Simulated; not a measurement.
Computed with DFT PBE, scalar-relativistic, plane waves, PAW. All cells share a 420 eV cutoff and Γ-centred k meshes spaced at most about 0.3 Å⁻¹ (about 0.25 or finer for metals, 2π included). No spin polarisation.

All energies are static (0 K, no zero-point motion).

Two forms of Cd2I3 were relaxed alike.

A. Space group R32 (No. 155), trigonal, a = 7.369 Å, c = 12.032 Å. Around Cd lie 6 I at 3.16–3.17 Å; I has 4 Cd at 3.16–3.17 Å.

B. Space group P-6m2 (No. 187), hexagonal, a = 5.121 Å, c = 9.560 Å. Cd on its first site is surrounded by 6 I at 3.49 Å; Cd on its second site has 5 I at 2.93–2.96 Å; I on a site of symmetry -6m2 has 3 Cd at 2.96 Å; I on a site of symmetry 3m is surrounded by 1 Cd at 2.93 Å and 3 Cd at 3.49 Å.

Task: Which would you expect to be lower, and how large is the difference?

Result: A is lower, by 36 meV/atom. A has space group R32 (No. 155), 37.7 Å³/atom and no gap on its mesh; B has space group P-6m2 (No. 187), 43.4 Å³/atom and no gap. Counting I atoms around Cd (those within 1.25 times the shortest such distance or 1.15 times the sum of covalent radii; the shortest distance is added where it is long for a bond; a slash parts the counts of unlike sites), A has Cd 6 and B has Cd 5/6 from 3.5 Å. The denser one is the lower, and pressure would at first widen the difference. Both come from invented guesses. The lowest form computed isn't among them: it has space group P-3m1 (No. 164), 38.5 Å³/atom and lies 92 meV/atom below the best shown.

Spin–orbit coupling, which can matter for I, is left out. In R32, P-6m2 an odd number of electrons in the primitive cell allows no gap without spin; a larger cell or a magnetic state could open one. Cells relaxed within their symmetry can be saddle points. Some candidate types were left out of the draw beforehand, so a known form may be missing.
